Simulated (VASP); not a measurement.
**TiTe: single point with PBE**

The system is TiTe.

```
CELL_PARAMETERS angstrom
0.00000 3.31060 3.31060
3.31060 0.00000 3.31060
3.31060 3.31060 0.00000
ATOMIC_POSITIONS crystal
Ti 0.00000 0.00000 0.00000
Te 0.25000 0.25000 0.25000
```

The cell comes from a database or a generator and needn't be the stable form of this composition.

* Program: VASP 6.6.1
* Task: single point
* Functional: PBE
* Potentials or basis: VASP PAW PBE potentials, release 64 (Ti_sv, Te)
* Cutoff: 520 eV
* k mesh: 5 × 5 × 5
* Occupations: gaussian, width 0.05 eV
* Spin: collinear spin, ferromagnetic start
* Starting moments: [1.0, 0.0] μB

```yaml
Pressure: -3.9 GPa
Band_gap_on_the_k_mesh: none (metal or under the smearing width)
Net_moment: 2.00 μB per cell
Site_moments: Ti +1.58; Te -0.09 μB
Valence_electrons_inside_the_program's_atomic_spheres: Ti 10.13; Te 3.45
```

Levels at points of the mesh, in eV from the Fermi level:
Spin up:
```csv
k point,band 7,band 8,band 9,band 10,band 11,band 12,band 13,band 14
"(0.00, 0.00, 0.00)",-2.75,-2.75,-0.20,-0.20,0.91,2.40,2.40,2.40
```
Spin down:
```
           k point  band 6  band 7  band 8  band 9  band 10  band 11
(0.00, 0.00, 0.00)   -2.46   -2.46   -2.46    1.53     1.57     1.57
```

Run time: 54 s on 1 thread of Intel(R) Xeon(R) Platinum 8375C CPU @ 2.90GHz (Ice Lake), on a shared host, peak memory 0.24 GiB.

Spin-orbit coupling is left out, which matters for the levels of Te.
